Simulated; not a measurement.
Input

```yaml
crystal:
  lattice:
    - [1.5719859856, 0.9075865319, 7.6503677119]
    - [-1.5719859856, 0.9075865319, 7.6503677119]
    - [0.0, -1.8151730639, 7.6503677119]
  atoms:
    - { symbol: Li, position: [0.0, 1.0, 1.0] }
    - { symbol: Li, position: [0.2221833269, 0.2221833269, 0.2221833269] }
    - { symbol: Li, position: [0.7778166731, 0.7778166731, 0.7778166731] }
hamiltonian:
  xc: pbesol
  pseudopotentials:
    kind: paw
    paw:
      Li: "pseudopotentials/Li.paw"
basis:
  ecutwfc: 420
  fft_grid_basis: typed
kpoints:
  mp_grid: { grid: [13, 13, 13], shift: [0, 0, 0] }
magnetization:
  spin_polarized: false
scf:
  occupations: { method: fermi_dirac, width: 0.1 }
  lower_state_search: "off"
output:
  stress: true
```

Output

```
Warning: the record states the generating functional pbe (its physics header spells it `PBE`), which answers neither for hamiltonian.xc's functional nor for the pbesol family's — results may be inconsistent (PPs are generated against a specific XC)
Engine: dft, aarch64-unknown-linux-gnu
Pseudopotentials: kind: paw
Pseudopotential: Li, paw, valence charge 3, recommended cutoff 420 eV (normal) 
Functional definition: PBEsol
  exchange = pbesol_x
  correlation = pbesol_c
Crystal: 3 atoms, lattice volume = 65.489 Å³
Basis set: ecut = 420 eV, 1267 PW (Γ)
Bands: 9, of which v1, the nominal top of the filled ones, is band 5 counted from 1 (4 counted from 0)
Symmetry: 12 space group operations
Space group: R-3m (ITA 166), of the structure as read, at distance tolerance 4.0e-5 Å
k-points: 231 of 2197
Non-local potential: Li, projectors of the file, l = 0: 3, l = 1: 2, l = 2: 1
PAW form: soft (Blöchl's): semilocal exchange-correlation on the pseudo side does not see the compensation charge
PAW one-centre angular grid: Li, 110 points (default); XC on 64 Gauss nodes
Initial density: superposition of atomic densities (neutral atoms: chi_scale 0, normalization atom), corrected by the library's trained network
Initial wavefunctions: pseudopotential atomic-orbital guess
Functional: x = pbesol(κ = 0.804, μ = 0.12345679012345678), c = pbesol(β = 0.046)
SCF iter   1: F=—  HF=-609.006997 eV  |F-HF|=—  |Δ(HF+E_count)|=         —  Δρ=1.42e-3  dr2=4.39e-4  ethr=1.77e-3  ⟨swp⟩=4.1  Hψ=12326  notcnv=0
SCF iter   2: F=—  HF=-609.005343 eV  |F-HF|=—  |Δ(HF+E_count)|=   1.65e-3  Δρ=6.43e-4  dr2=1.07e-4  ethr=4.88e-6  ⟨swp⟩=2.0  Hψ=4693  notcnv=0
SCF iter   3: F=—  HF=-609.005048 eV  |F-HF|=—  |Δ(HF+E_count)|=   2.95e-4  Δρ=3.91e-5  dr2=2.15e-6  ethr=1.19e-6  ⟨swp⟩=2.0  Hψ=3145  notcnv=0
SCF iter   4: F=—  HF=-609.005052 eV  |F-HF|=—  |Δ(HF+E_count)|=   3.19e-6  Δρ=4.78e-5  dr2=1.95e-5  ethr=2.39e-8  ⟨swp⟩=2.4  Hψ=3001  notcnv=0
iter 5 did not close the SCF: its close was put off for the readings that it lacked (scf_convergence_deferred on its scf_iter line)
SCF iter   5: F=-609.005048 eV  HF=-609.005048 eV  |F-HF|=8.26e-9  |Δ(HF+E_count)|=   3.20e-6  Δρ=2.90e-6  dr2=4.58e-9  ethr=2.39e-8  ⟨swp⟩=1.5  Hψ=2246  notcnv=0
SCF iter   6: F=-609.005048 eV  HF=-609.005048 eV  |F-HF|=1.64e-11  |Δ(HF+E_count)|=   4.16e-9  Δρ=2.19e-7  dr2=3.83e-11  ethr=5.09e-11  ⟨swp⟩=1.2  Hψ=6163  notcnv=0
SCF 1 converged in 6 iterations: F = -609.005048 eV  dr2 = 3.83e-11
SCF converged after 6 iterations
Free energy (F): -609.005048 eV
Harris-Foulkes:  -609.005048 eV  (|F-HF|=1.64e-11)
Internal energy: -608.953276 eV  (E = F + TS)
E sigma→0 (E₀):  -608.979162 eV
Entropy (-TS):   -0.051772 eV (-17.257 meV/atom)
Fermi energy:    0.793742 eV
--- Per-component energies (eV) ---
  E_band       = -273.192336
  E_kinetic    = 62.791557
  E_local      = -402.691528  (includes V_loc(G=0)·N_el)
  E_nonlocal   = -99.683480
  E_hartree    = 119.583686
  E_xc         = -29.311061
  E_vxc        = -37.936340  (∫ρ·V_xc dr)
  E_paw        = -58.751529  (= ΣΔE_a)
  E_vpaw       = -34.839929  (= ΣTr[D̂ρ^β])
  E_aug_tail   = 0.000046  (compensation charges beyond the density's cutoff)
  E_ewald      = -200.890966
  E_smearing   = -0.051772  (= −TS)
  E_closure    = 0.000000  (closes the sum)
  Σ components = -609.005048   (vs F -609.005048, Δ=0.00e0)
--- Stress (GPa, compression-positive) ---
       -0.976663      -0.000000       0.000000
       -0.000000      -0.976663      -0.000000
       -0.000000      -0.000000      -0.768566
  P = ⅓ Tr σ = -0.9073 GPa (-9.073 kbar)
```

Time and hardware: the PBEsol equation of state behind this (3 atoms in its input) needed 4.1 s (wall time) on 2 threads of Arm Neoverse V1. The host was shared with other jobs. The program was a development build.
